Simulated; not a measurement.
Single point with PBE, no spin polarisation. Cutoff 420 eV, PAW datasets, 5×5×6 Γ-centred k mesh, fermi-dirac filling (width 0.0391 eV).

Computed maps in the lattice plane spanned by a (left to right, 8.19 Å, 25 points from zero) and b (bottom to top, 8.19 Å, 25 points from zero), 120° apart, at height 0.250 along c. The fields are smooth PAW ones with compensation charges, not the true ones near nuclei.

Valence density. Digits on a logarithmic scale: 0 up to 0.03 e/Å³, each further digit a factor of 1.6, 9 from 1.3 e/Å³ up:
```
4469999975568999986555444
4469999855568999865566654
4567887544567887656799864
4556655444566665568999965
5555554445555555589999965
5666554455555445799999755
7887655555554445899998656
9998655555554445799986568
9998655555554455678755689
9997655555555555555555799
9986555555666655544456899
9865444556788765444456899
7654444568999865444556788
5554445689999865555556666
5555555799999765555555555
6787556899998655555554455
9998656899986555555544457
9998656788765555555444589
9997555666554455555445799
9996555555544455555555899
9965455665544456666556899
8644567887544567887656799
5444699998555689998655666
4446999997556899998655544
4458999996557999997554444
```

ELF. Ten even steps from '0' (0.00) to '9' (0.81):
```
3128957951443100134532112
2138999624643212344223211
3225664236754334431588621
4321112467765555316999832
6543335555566663169539823
5444566443445652497059525
3334565333334542698796144
2123564333345632599961343
0013564333357641256413431
0024653334577642122235420
0135754346654454434565310
2347754565433446665665321
4466656653212347754565433
5443456531001357543466544
2122235420002465333457764
2564134310013564333357641
9996134321235643333456325
8796144333456533333454269
0595255444566443445652497
3982365433355555666631695
9832432111246776555531699
6213225664236754334431588
1121389996246432123442232
2312895795144310013453211
4216930892254200023564323
```

The cell is Zr$_{5}$Sn$_{3}$. Which atoms lie within 0.2 Å of this plane, and where (fractions of a and b)?

Sn at (0.60, 0.00), Sn at (0.00, 0.60), Sn at (0.40, 0.40), Zr at (0.23, 0.00), Zr at (0.00, 0.23), Zr at (0.77, 0.77). The whole cell:
```yaml
crystal:
  lattice:
    - [8.19217, 0.00000, 0.00000]
    - [-4.09609, 7.09463, 0.00000]
    - [0.00000, 0.00000, 5.68502]
  atoms:
    - { symbol: Zr, position: [0.33330, 0.66670, 0.00000] }
    - { symbol: Zr, position: [0.66660, 0.33330, 0.50000] }
    - { symbol: Zr, position: [0.66670, 0.33330, 0.00000] }
    - { symbol: Zr, position: [0.33340, 0.66670, 0.50000] }
    - { symbol: Sn, position: [0.60000, 0.00000, 0.25000] }
    - { symbol: Sn, position: [0.60000, 0.60000, 0.75000] }
    - { symbol: Sn, position: [0.00000, 0.60000, 0.25000] }
    - { symbol: Sn, position: [0.40000, 0.00000, 0.75000] }
    - { symbol: Sn, position: [0.40000, 0.40000, 0.25000] }
    - { symbol: Sn, position: [0.00000, 0.40000, 0.75000] }
    - { symbol: Zr, position: [0.23000, 0.00000, 0.25000] }
    - { symbol: Zr, position: [0.23000, 0.23000, 0.75000] }
    - { symbol: Zr, position: [0.00000, 0.23000, 0.25000] }
    - { symbol: Zr, position: [0.77000, 0.00000, 0.75000] }
    - { symbol: Zr, position: [0.77000, 0.77000, 0.25000] }
    - { symbol: Zr, position: [0.00000, 0.77000, 0.75000] }
```

Origin: a known structure type with other elements, at an estimated volume, so it need not be a known compound.

Run time: the run behind this (16 atoms in its input) needed 4.4 min (wall time) on one thread (processor not recorded). The program was a development build.
